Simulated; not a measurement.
A single layer of EuF₂ after relaxation:

```xyz
3
Lattice="3.6897 0.0000 0.0000 -1.8448 3.1954 0.0000 0.0000 0.0000 32.0000" Properties=species:S:1:pos:R:3 pbc="T T F"
Eu    0.0000    0.0000   16.0000
F     0.0000    2.1302   17.2511
F     0.0000    2.1302   14.7489
```

Level of theory: DFT PBE+U+D3(BJ), scalar-relativistic, plane waves, PAW. Plane waves to 420 eV, a k mesh through Γ of 9×9×1 on the computed 3-atom cell and Gaussian smearing (0.02 eV); U_eff Eu 6.00 eV on the f shells (Löwdin-orthogonalised atomic orbitals); collinear spin with starting moments 7.4 0.0 0.0 μB. The sheet is isolated along c (Coulomb cut-off).

```yaml
Band_gap_on_the_sampled_k_points: 3.07 eV
Least_direct_gap: 3.07 eV (the gap is direct)
Ionisation_potential_from_the_Kohn-Sham_band_edge: 6.24 eV
Electron_affinity_from_the_Kohn-Sham_band_edge: 3.17 eV
Moment: 7.00 μB per cell
Bader_charges_e: Eu1 1.62, F2 -0.81, F3 -0.81
```

The state reached may not be the lowest one. Spin-orbit coupling is left out, which matters for the bands of heavy elements. The sheet is a generated trial structure of the 1H type, which may not exist.

Time and hardware: the PBE+U+D3(BJ) single point behind this (3 atoms in its input) took 57 s on 4 threads of Arm Neoverse V1, with a peak memory of 1.1 GiB. Command: `dft run input.yaml --threads 4 --pin off --max-ram 10240MiB --backend cpu --events-out ev --progress --plain --runs-dir out`. The host was shared with other jobs. The program was a development build.
